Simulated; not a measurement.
A relaxation computed with an electronic-structure code, from input to last step.

```yaml
crystal:
  lattice:
    - [4.1558164304, 0.0, 0.0]
    - [-2.0779082152, 3.5990426023, 0.0]
    - [0.0, 0.0, 4.3860329888]
  atoms:
    - { symbol: Sr, position: [0.0, 0.0, 0.0] }
    - { symbol: Co, position: [0.0, 0.0, 0.5], spin: 1.21 }
    - { symbol: Co, position: [0.3333333333, 0.6666666667, 0.0], spin: 1.25 }
    - { symbol: Co, position: [0.6666666667, 0.3333333333, 0.0], spin: 1.25 }
basis:
  ecutwfc: 420
kpoints:
  mp_grid: { grid: [6, 6, 4] }
hamiltonian:
  xc: pbe
scf:
  occupations: { method: gaussian, width: 0.1 }
  lower_state_search: "off"
output:
  forces: true
  stress: true
  eigenvalues: true
  populations: true
magnetization:
  spin_polarized: true
relax:
  adjacent_minimum: "off"
  f_tol: 0.04
  max_steps: 70
  cell: { stress_tol: 0.4 }
```

```bash
dft run input.yaml --threads 1 --pin off --max-ram 2560MiB --backend cpu --events-out ev --progress --plain --runs-dir out
```

Theory: DFT PBE, scalar-relativistic, plane waves, PAW.

Of 13 frames 10 are shown, positions in Å and forces in eV/Å; the SCF threshold varies from step to step. Steps run on the plane waves of an earlier cell, with a Pulay correction in the pressure. The basis is chosen afresh for the last frame, the zero of the energies, and at times for earlier ones too; energy and pressure step there, also at an unchanged geometry. Here that happened at steps 6 (-33 meV/atom, 3.3 GPa), 10 (-4 meV/atom, 0.3 GPa); the frames before carry an error of that size.

```xyz
4
Lattice="4.1558 0.0000 0.0000 -2.0779 3.5990 0.0000 0.0000 0.0000 4.3860" Properties=species:S:1:pos:R:3:forces:R:3 pbc="T T T" step=1 free_energy_over_end_meV_per_atom=410.61 pressure_GPa=24.15
Sr    0.0000    0.0000    0.0000    0.0000    0.0000    0.0000
Co    0.0000    0.0000    2.1930    0.0000    0.0000    0.0000
Co    0.0000    2.3994    0.0000    0.0000    0.0000    0.0000
Co    2.0779    1.1997    0.0000    0.0000    0.0000    0.0000
4
Lattice="4.3259 0.0000 0.0000 -2.1629 3.7463 0.0000 0.0000 0.0000 4.5886" Properties=species:S:1:pos:R:3:forces:R:3 pbc="T T T" step=2 free_energy_over_end_meV_per_atom=176.63 pressure_GPa=11.46
Sr    0.0000    0.0000    0.0000    0.0000    0.0000    0.0000
Co    0.0000    0.0000    2.2943    0.0000    0.0000    0.0000
Co    0.0000    2.4975    0.0000    0.0000    0.0000    0.0000
Co    2.1629    1.2488    0.0000    0.0000    0.0000    0.0000
4
Lattice="4.5222 0.0000 0.0000 -2.2611 3.9163 0.0000 0.0000 0.0000 4.9147" Properties=species:S:1:pos:R:3:forces:R:3 pbc="T T T" step=4 free_energy_over_end_meV_per_atom=70.37 pressure_GPa=-0.13
Sr    0.0000    0.0000    0.0000    0.0000    0.0000    0.0000
Co    0.0000    0.0000    2.4574    0.0000    0.0000    0.0000
Co    0.0000    2.6109    0.0000    0.0000    0.0000    0.0000
Co    2.2611    1.3054    0.0000    0.0000    0.0000    0.0000
4
Lattice="4.5234 0.0000 0.0000 -2.2617 3.9174 0.0000 0.0000 0.0000 4.9011" Properties=species:S:1:pos:R:3:forces:R:3 pbc="T T T" step=5 free_energy_over_end_meV_per_atom=70.22 pressure_GPa=0.03
Sr    0.0000    0.0000    0.0000    0.0000    0.0000    0.0000
Co    0.0000    0.0000    2.4505    0.0000    0.0000    0.0000
Co    0.0000    2.6116    0.0000    0.0000    0.0000    0.0000
Co    2.2617    1.3058    0.0000    0.0000    0.0000    0.0000
4
Lattice="4.5234 0.0000 0.0000 -2.2617 3.9174 0.0000 0.0000 0.0000 4.9011" Properties=species:S:1:pos:R:3:forces:R:3 pbc="T T T" step=6 free_energy_over_end_meV_per_atom=37.18 pressure_GPa=3.32
Sr    0.0000    0.0000    0.0000    0.0000    0.0000    0.0000
Co    0.0000    0.0000    2.4505    0.0000    0.0000    0.0000
Co    0.0000    2.6116    0.0000    0.0000    0.0000    0.0000
Co    2.2617    1.3058    0.0000    0.0000    0.0000    0.0000
4
Lattice="4.6999 0.0000 0.0000 -2.3499 4.0702 0.0000 0.0000 0.0000 5.1986" Properties=species:S:1:pos:R:3:forces:R:3 pbc="T T T" step=8 free_energy_over_end_meV_per_atom=5.90 pressure_GPa=0.12
Sr    0.0000    0.0000    0.0000    0.0000    0.0000    0.0000
Co    0.0000    0.0000    2.5993    0.0000    0.0000    0.0000
Co    0.0000    2.7135    0.0000    0.0000    0.0000    0.0000
Co    2.3499    1.3567    0.0000    0.0000    0.0000    0.0000
4
Lattice="4.7016 0.0000 0.0000 -2.3508 4.0717 0.0000 0.0000 0.0000 5.2534" Properties=species:S:1:pos:R:3:forces:R:3 pbc="T T T" step=9 free_energy_over_end_meV_per_atom=5.40 pressure_GPa=-0.10
Sr    0.0000    0.0000    0.0000    0.0000    0.0000    0.0000
Co    0.0000    0.0000    2.6267    0.0000    0.0000    0.0000
Co    0.0000    2.7145    0.0000    0.0000    0.0000    0.0000
Co    2.3508    1.3572    0.0000    0.0000    0.0000    0.0000
4
Lattice="4.7016 0.0000 0.0000 -2.3508 4.0717 0.0000 0.0000 0.0000 5.2534" Properties=species:S:1:pos:R:3:forces:R:3 pbc="T T T" step=10 free_energy_over_end_meV_per_atom=1.21 pressure_GPa=0.24
Sr    0.0000    0.0000    0.0000    0.0000    0.0000    0.0000
Co    0.0000    0.0000    2.6267    0.0000    0.0000    0.0000
Co    0.0000    2.7145    0.0000    0.0000    0.0000    0.0000
Co    2.3508    1.3572    0.0000    0.0000    0.0000    0.0000
4
Lattice="4.7097 0.0000 0.0000 -2.3548 4.0787 0.0000 0.0000 0.0000 5.3694" Properties=species:S:1:pos:R:3:forces:R:3 pbc="T T T" step=12 free_energy_over_end_meV_per_atom=0.25 pressure_GPa=0.03
Sr    0.0000    0.0000    0.0000    0.0000    0.0000    0.0000
Co    0.0000    0.0000    2.6847    0.0000    0.0000    0.0000
Co    0.0000    2.7191    0.0000    0.0000    0.0000    0.0000
Co    2.3548    1.3596    0.0000    0.0000    0.0000    0.0000
4
Lattice="4.7097 0.0000 0.0000 -2.3548 4.0787 0.0000 0.0000 0.0000 5.3694" Properties=species:S:1:pos:R:3:forces:R:3 pbc="T T T" step=13 free_energy_over_end_meV_per_atom=0.00 pressure_GPa=0.02
Sr    0.0000    0.0000    0.0000    0.0000    0.0000    0.0000
Co    0.0000    0.0000    2.6847    0.0000    0.0000    0.0000
Co    0.0000    2.7191    0.0000    0.0000    0.0000    0.0000
Co    2.3548    1.3596    0.0000    0.0000    0.0000    0.0000
```

The start puts this composition into another compound's structure type, which needn't suit it. The cell swells from 16.4 to 25.8 Å³ an atom, so the end can be far from any stable crystal. At the end the space group is P6/mmm (tolerance 0.05 Å).

The run took 2.3 min on 1 thread of Arm Neoverse V2, with other jobs on the host, peak memory 0.45 GiB.

The k mesh is coarse.